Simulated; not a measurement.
# AlAs: the cost of one run

Computed with an electronic-structure code (DFT PBE+D3(BJ), scalar-relativistic, plane waves, PAW, unless a step's input says otherwise).

30 further runs of the same task are left out: 30 set aside as unsound or not needed.

## (1) The starting structure

The structure is hexagonal, space group P-6m2 (No. 187). Conventional cell: a = 4.125 Å, b = 4.125 Å, c = 28.000 Å, α = 90.00°, β = 90.00°, γ = 120.00°. Al (site symmetry -6m2) is surrounded by 3 As at 2.38 Å. As (site symmetry -6m2) is surrounded by 3 Al at 2.38 Å.

Coordinates:

```cif
data_structure
_symmetry_space_group_name_H-M 'P-6m2'
_symmetry_Int_Tables_number 187
_cell_length_a 4.1250
_cell_length_b 4.1250
_cell_length_c 28.0000
_cell_angle_alpha 90.000
_cell_angle_beta 90.000
_cell_angle_gamma 120.000
_cell_volume 412.61
loop_
_atom_site_label
_atom_site_type_symbol
_atom_site_symmetry_multiplicity
_atom_site_Wyckoff_symbol
_atom_site_fract_x
_atom_site_fract_y
_atom_site_fract_z
_atom_site_occupancy
Al1 Al 1 d 0.33333 0.66667 0.50000 1
As1 As 1 f 0.66667 0.33333 0.50000 1
```

This is the geometry of the first run shown, built on a cell relaxed beforehand with the same method.

## (2) What is varied

Atoms count from 1 in the order of the input.

The lattice constant and the buckling of a sheet are varied, nothing relaxed.

- lattice constant a of the sheet (both vectors scaled alike): 8 values from 3.735 to 4.281 Å
- buckling: height of Al1 above As2: 8 values from 0.000 to 1.000 Å

Nothing else is relaxed. Points are written as (first, second).

## (3) Grid point (4.125 Å, 0.000 Å)

Along c the cell is not periodic, so the sheet has no images above or below.

input.yaml reads:

```yaml
crystal:
  lattice:
    - [4.125, 0.0, 0.0]
    - [-2.0625, 3.5723547906, 0.0]
    - [0.0, 0.0, 28.0]
  atoms:
    - { symbol: Al, position: [0.3333333333, 0.6666666667, 0.5] }
    - { symbol: As, position: [0.6666666667, 0.3333333333, 0.5] }
  periodic: [true, true, false]
basis:
  ecutwfc: 420
kpoints:
  mp_grid: { grid: [9, 9, 1] }
hamiltonian:
  xc: pbe
  dispersion: d3bj
scf:
  occupations: { method: gaussian, width: 0.02 }
output:
  forces: true
  stress: true
  eigenvalues: true
```

The run is started by

```bash
> dft run input.yaml --threads 1 --pin off --max-ram 3072MiB --backend cpu --events-out ev --progress --plain --runs-dir out
```

Q: Estimate wall time and peak memory on 1 thread of Arm Neoverse V2, shared host.

About 5.5 s, with a peak of 0.46 GiB.
